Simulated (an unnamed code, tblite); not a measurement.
# FeI₂ with GFN1-xTB from a Python script

These are simulated results from tblite 0.8.0, not measurements. The cell was built from a prototype and was relaxed with r2SCAN in plane waves (unnamed code). It may be hypothetical. It is a single sheet, repeated along a and b, with vacuum along c. All runs are without spin polarisation, and a magnetic state may lie lower.

The sheet's in-plane cell has a = 3.719 Å, b = 3.719 Å (γ = 120.0°), and its outermost atoms lie 3.25 Å apart along the normal. Fe has 6 I at 2.69 Å; I has 3 Fe at 2.69 Å and 1 I at 3.25 Å.

tblite solves periodic systems at the zone centre alone, so the script builds a cluster of 3×3×1 conventional cells (27 atoms), which folds in a coarse mesh of k points.

Input script:

```python
import json
from ase import Atoms
from ase.build import make_supercell
from ase.units import Bohr, GPa, Hartree
from tblite.interface import Calculator

atoms = Atoms(['Fe', 'I', 'I'],
              cell=[[3.71873515, 0.0, 0.0], [-1.85936757, 3.22051911, 0.0], [0.0, 0.0, 30.79303208]],
              scaled_positions=[[0.333333333, 0.666666667, 0.292273914], [0.666666667, 0.333333333, 0.345080971], [0.666666667, 0.333333333, 0.239466856]],
              pbc=True)
cluster = make_supercell(atoms, [[3, 0, 0], [0, 3, 0], [0, 0, 1]])
calc = Calculator('GFN1-xTB', cluster.numbers, cluster.positions / Bohr, lattice=cluster.cell[:] / Bohr, periodic=cluster.pbc)
calc.set('temperature', 0.02 / Hartree)
calc.set('max-iter', 150)
res = calc.singlepoint()
levels = res.get('orbital-energies') * Hartree
nv = round(res.get('orbital-occupations').sum() / 2)
cells = len(cluster) // len(atoms)
out = {'energy_per_cell': res.get('energy') * Hartree / cells, 'homo': levels[nv - 1], 'lumo': levels[nv],
       'stress': (-res.get('virial') * Hartree / cluster.get_volume() / GPa).tolist(), 'charges': res.get('charges')[:len(atoms)].tolist(), 'electrons': 2 * nv / cells}
json.dump(out, open('results.json', 'w'))
for key, value in out.items():
    print(key, value)
```

Command: `python run.py`.

Output:

```
------------------------------------------------------------
  cycle        total energy    energy error   density error
------------------------------------------------------------
      1     -96.04972326928  -9.6005659E+01   9.5364219E-01
      2      162.1011213384   2.5815084E+02   2.4282450E+00
      3     -46.63615708702  -2.0873728E+02   1.6224857E+00
      4     -67.15319240884  -2.0517035E+01   1.2803695E+00
      5     -91.41981233301  -2.4266620E+01   5.8334203E-01
      6     -98.97716412109  -7.5573518E+00   4.2802508E-01
      7     -98.80095396100   1.7621016E-01   4.6545705E-01
      8     -97.42583368607   1.3751203E+00   3.2905370E-01
      9     -97.05555396526   3.7027972E-01   3.4196490E-01
     10     -97.41747694890  -3.6192298E-01   2.9508649E-01
     11     -97.46423920451  -4.6762256E-02   2.9117587E-01
     12     -98.16367592475  -6.9943672E-01   2.1496995E-01
     13     -98.30905488798  -1.4537896E-01   1.9553124E-01
     14     -98.65511331316  -3.4605843E-01   1.4083894E-01
     15     -98.82885828895  -1.7374498E-01   1.0634164E-01
     16     -98.99859425702  -1.6973597E-01   5.2183318E-02
     17     -99.04098692246  -4.2392665E-02   3.3637259E-02
     18     -99.06241463110  -2.1427709E-02   1.2857905E-02
     19     -99.06531594583  -2.9013147E-03   6.0788559E-03
     20     -99.06602238788  -7.0644205E-04   2.3787747E-03
     21     -99.06599633814   2.6049733E-05   2.3989638E-03
     22     -99.06614350830  -1.4717016E-04   5.9128487E-04
     23     -99.06614485231  -1.3440036E-06   5.3776222E-04
     24     -99.06615164479  -6.7924822E-06   2.1537549E-04
     25     -99.06615143172   2.1306761E-07   2.2921365E-04
     26     -99.06615202281  -5.9109013E-07   2.0237512E-04
     27     -99.06615238149  -3.5868163E-07   1.5169161E-04
     28     -99.06615314390  -7.6240477E-07   3.4976030E-05
     29     -99.06615314245   1.4507719E-09   3.6225424E-05
     30     -99.06615318378  -4.1330409E-08   1.2069160E-05
------------------------------------------------------------

energy_per_cell -299.5252595814287
homo -8.534637612949512
lumo -8.363179792415282
stress [[0.779027184166, -1.7182760429116277e-08, 9.798677697077753e-14], [-1.7182760453984095e-08, 0.7790271796834928, -5.842973789038947e-14], [9.796457403364063e-14, -5.839401816434228e-14, 1.232291855887334]]
charges [-0.09496036114621886, 0.047482915974648376, 0.04748286654979654]
electrons 22.0
```

The cycle table is in hartree for the whole cluster, and the lines after it are in eV (the energy for one cell). The printed stress is in GPa and positive in compression, and the pressure is its mean diagonal, here averaged over the vacuum too.

GFN1-xTB gives a gap of 0.17 eV. On the same cell, plane-wave PBE (unnamed code, 12×12×1 k points and the special points) gives no gap (an overlap of 0.36 eV at the points read) and r2SCAN no gap (an overlap of 0.31 eV at the points read); on shared hosts these took about 9.9 and 24 core-seconds on the 3-atom cell. Spin-orbit coupling, left out in all these runs, can cut or reorder the gap by tenths of an eV, up to about 1 eV with Pb or Bi. xTB was fitted to molecules, so gaps, charges and pressures of solids can be far off, and the gap also depends on the size of the cluster.

xTB was fitted mostly to molecules, and a small cluster samples few k points, so gaps, pressures and kinks along a curve can be far from a solid's.

Spin-orbit coupling is left out, which matters wherever the heavy atoms make up the band edges.
